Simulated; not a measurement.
CdO: the change of energy less free atoms and pressure with volume per atom

Results calculated with an electronic-structure code, not measured. Periodic Kohn-Sham DFT of a crystal at fixed atoms; pressure and stress are positive in compression; the energy is the free energy less that of spherical unpolarised free atoms; site moments are those in the method's own spheres, positive along +z.

Cell of the first row (space group Pm-3m, No. 221):
```
CELL_PARAMETERS angstrom
2.89290 0.00000 0.00000
0.00000 2.89290 0.00000
0.00000 0.00000 2.89290
ATOMIC_POSITIONS crystal
Cd 0.00000 0.00000 0.00000
O 0.50000 0.50000 0.50000
```

Settings of every row: method all-electron LAPW; functional PBE; relativity scalar; k mesh 13x13x13; filling fermi-dirac; smearing width 0.03 eV; basis error target 0.25 meV/atom; nucleus gaussian.

Atom start moment: 0 on all atoms.

Limits: the cell comes from a prototype or a list of computed structures and needn't be the stable phase.

| row | volume per atom (Å³) | energy less free atoms (eV/atom) | pressure (GPa) |
| --- | --- | --- | --- |
| 1 | 12.105 | -3.4801 | 5.758 |
| 2 | 12.357 | -3.4867 | 2.692 |
| 3 | 12.61 | -3.4887 | -0.035 |
| 4 | 12.862 | ? | ? |
| 5 | 13.114 | -3.4811 | -4.614 |

Question: what energy less free atoms and pressure should row 4 give?

Worked fit of energy less free atoms. Take u = (V_r/V)^(2/3) − 1 with V_r = 12.483 Å³ an atom, which is twice the finite (Eulerian) strain; such expansions in the strain, on which the Birch-Murnaghan equation of state is built, carry the rest volume and the bulk modulus. The shown rows have u = 0.02071, 0.00679, -0.00673, -0.03234. Least squares give energy less free atoms = −3.48823 + 0.1527 × u + 11.541 × u² eV/atom; a straight line predicts inner rows, each left out in turn, worse (root mean square 0.0051 against 8.4e-05 eV/atom). All shown rows lie on it to the printed digit. Its lowest point lies at u = -0.0066, or V = 12.61 Å³ an atom, and the curvature there gives the bulk modulus at fixed shape and fractions, B = (4/9)(1 + u)² E″(u)/V = 129 GPa. The withheld row has u = -0.01974, so the fit gives −3.48823 + 0.1527 × (-0.01974) + 11.541 × (-0.01974)² = -3.4867 eV/atom.

The calculation gave -3.4867 eV/atom. The fit meets it to the printed digit.

Worked fit of pressure. Take u = (V_r/V)^(2/3) − 1 with V_r = 12.483 Å³ an atom, which is twice the finite (Eulerian) strain; such expansions in the strain, on which the Birch-Murnaghan equation of state is built, carry the rest volume and the bulk modulus. The shown rows have u = 0.02071, 0.00679, -0.00673, -0.03234. Least squares give pressure = 1.2951 + 202.61 × u + 616.08 × u² GPa; a straight line predicts inner rows, each left out in turn, worse (root mean square 0.27 against 0.015 GPa). The rows lie off it by 0.003, -0.007, 0.006, -0.001 (root mean square 0.0049 GPa). The pressure vanishes at u = -0.0065, or V = 12.61 Å³ an atom, and there the bulk modulus at fixed shape and fractions is B = −V dP/dV = (2/3)(1 + u) dP/du = 129 GPa. The withheld row has u = -0.01974, so the fit gives 1.2951 + 202.61 × (-0.01974) + 616.08 × (-0.01974)² = -2.464 GPa.

The calculation gave -2.46 GPa. The fit lies 0.004 GPa (0.039 % of the column's range) below it; its largest miss of a shown row is 0.007 GPa.

Timing: 5 timed runs behind this (inputs of 2 atoms) needed 12 to 24 s of wall time each (median 14 s), on one thread of Arm Neoverse V2. Launch command: `dft run input.yaml --threads 1 --pin off --max-ram 2048MiB --backend cpu --events-out ev --progress --plain --runs-dir out`. The hosts were shared, and the program was a development build.
